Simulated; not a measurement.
Below is a relaxed structure of AlIn₃N₄. The cell was found from a structure generator's guess, not taken from experiment.

All numbers below come from DFT PBE, scalar-relativistic, plane waves, PAW. Cutoff 420 eV, Γ-centred mesh, Gaussian smearing, no spin polarisation.

```
CELL_PARAMETERS angstrom
3.44326 0.00000 0.00000
0.00000 3.44326 0.00000
0.00000 0.00000 9.80559
ATOMIC_POSITIONS crystal
Al 0.50000 0.50000 0.50000
In 0.00000 0.00000 0.73149
In 0.50000 0.50000 0.00000
In 0.00000 0.00000 0.26851
N 0.50000 0.00000 0.13418
N 0.00000 0.50000 0.40445
N 0.50000 0.00000 0.59555
N 0.00000 0.50000 0.86582
```

Formation energies are uncorrected and refer to the elements' standard structures at the same level (N₂ as a molecule).

(1) What space group does it have?

(2) What is its formation energy per atom?

(3) Is it a metal?

## Answers

(1) P-4m2 (No. 115), with Al and In ordered on zinc blende sites. Conventional cell: a = 3.443 Å, c = 9.806 Å. Al is surrounded by 4 N at 1.96 Å; around In on a site of symmetry 2mm lie 4 N at 2.17–2.18 Å; In on a site of symmetry -4m2 has 4 N at 2.17 Å; around N on its first site lie 4 In at 2.17 Å; 1 more site not described.

(2) −0.190 eV/atom.

(3) No, the gap on the 10×10×4 mesh is 0.16 eV.

The last run used a 10×10×4 mesh (in the run's order of axes) for its 8-atom cell and Gaussian smearing of 0.01 eV. Kohn–Sham gaps at this level usually fall short of measured ones. Small gaps are read on the mesh alone, and bands can cross between its points. Symmetry constrained the relaxation, so the result can be a saddle point. Another cell of AlIn3N4 relaxed alike, in P-43m, lies 12 meV/atom lower, so this cell isn't the stable form at this level.

Wall time of the runs with 8 atoms in the input, where recorded: PBE single point (2 runs), 3.2 to 12 s each; PBE cell relaxation (3 runs), 13 to 33 s each. They ran on one thread of AMD EPYC 9R45 (Zen 5). Launch command: `dft run input.yaml --threads 1 --pin off --max-ram 2560MiB --backend cpu --events-out ev --progress --plain --runs-dir out`. Each time covers all that its run computed. The hosts were shared with other jobs. The program was a development build.
